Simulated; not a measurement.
Start of a relaxation of DyPd₂F:

```yaml
crystal:
  lattice:
    - [3.80458, 0.00000, 0.00000]
    - [0.00000, 3.80458, 0.00000]
    - [0.00000, 0.00000, 5.36887]
  atoms:
    - { symbol: Dy, position: [0.50000, 0.50000, 0.00000] }
    - { symbol: Pd, position: [0.50000, 0.00000, 0.76848] }
    - { symbol: Pd, position: [0.00000, 0.50000, 0.23153] }
    - { symbol: F, position: [0.00000, 0.00000, 0.50000] }
```

The calculation used DFT PBE, scalar-relativistic, plane waves, PAW, and for the lanthanide a 4f-in-core norm-conserving potential. Cutoff 630 eV, Gaussian smearing, Γ-centred meshes. Cell and atoms relax first on a coarse mesh and then on a finer one. In between, the cell is made exact in the group found at 0.06 Å. In metals the finer mesh still leaves noise of several meV/atom or more. The steps can't lower the symmetry of their start. No spin polarisation in the relaxation; trial moments died out in a coarse test.

A guess keeps its type if space group and coordination stay and the shape of the cell changes little (axis ratios within about 15 %, angles within 6°); the volume may change.

Problem. Will the relaxed cell still be of the starting type?

Solution. It doesn't keep its type. The symmetry stays P-4m2 (No. 115). The volume per atom grows by 4.0 %, from 19.4 to 20.2 Å³. The shortest distance goes from 2.27 Å (Dy–Pd) to 2.36 Å (Pd–F). The ratio c/a of the conventional cell changes by a factor of 1.65. Counting neighbours within 15 % of an atom's shortest distance, the start has Dy 4, F 4, Pd 4 and the end Dy 4, F 4, Pd 4. In detail, at the end around Dy lie 4 Pd at 2.65 Å and 4 Dy at 3.26 Å; Pd has 2 F at 2.36 Å and 2 Dy at 2.65 Å; F is surrounded by 4 Pd at 2.36 Å.

Space group P-4m2 (No. 115). a = 3.261 Å, b = 3.261 Å, c = 7.601 Å, α = 90.00°, β = 90.00°, γ = 90.00°
```json
{"atom": "Dy", "site": "1b", "symmetry": "-4m2", "x": "0.5000", "y": "0.5000", "z": "0.0000"}
{"atom": "Pd", "site": "2g", "symmetry": "2mm.", "x": "0.5000", "y": "0.0000", "z": "0.7251"}
{"atom": "F", "site": "1d", "symmetry": "-4m2", "x": "0.0000", "y": "0.0000", "z": "0.5000"}
```

Energies over the elements count from the elements' standard structures at the same level (F₂ as a molecule), with no fitted energy shifts.

Problem. At what energy does it end?

Solution. −0.55 eV/atom.

The last run used a 14×14×6 mesh (in the run's order of axes) for its 4-atom cell and Gaussian smearing of 0.10 eV. Trial moments died out on the coarse mesh, so the last step has no spin; another magnetic start might hold. Symmetry constrained the relaxation, so the result can be a saddle point. Another cell of DyPd2F relaxed alike, in P4/mmm, lies 0.60 eV/atom lower, so this cell isn't the stable form at this level.

The lanthanide is trivalent by construction, without f bands, f moments or other valences. The reference runs of the other elements, and any phases without the lanthanide, used 420 eV, which shifts energies against them by under 10 meV/atom. The lanthanide's reference is the lowest of its hcp, dhcp and fcc cells.

Wall-clock times with 4 atoms in the input, where recorded: PBE single point (3 runs), 9.7 to 33 s each; PBE cell relaxation (4 runs), 42 s to 4.8 min each. They ran on one thread of Intel Xeon at 2.7 GHz. Launch command: `dft run input.yaml --threads 1 --pin off --max-ram 2560MiB --backend cpu --events-out ev --progress --plain --runs-dir out`. Each time covers all that its run computed. The hosts were shared with other jobs. The program was a development build.
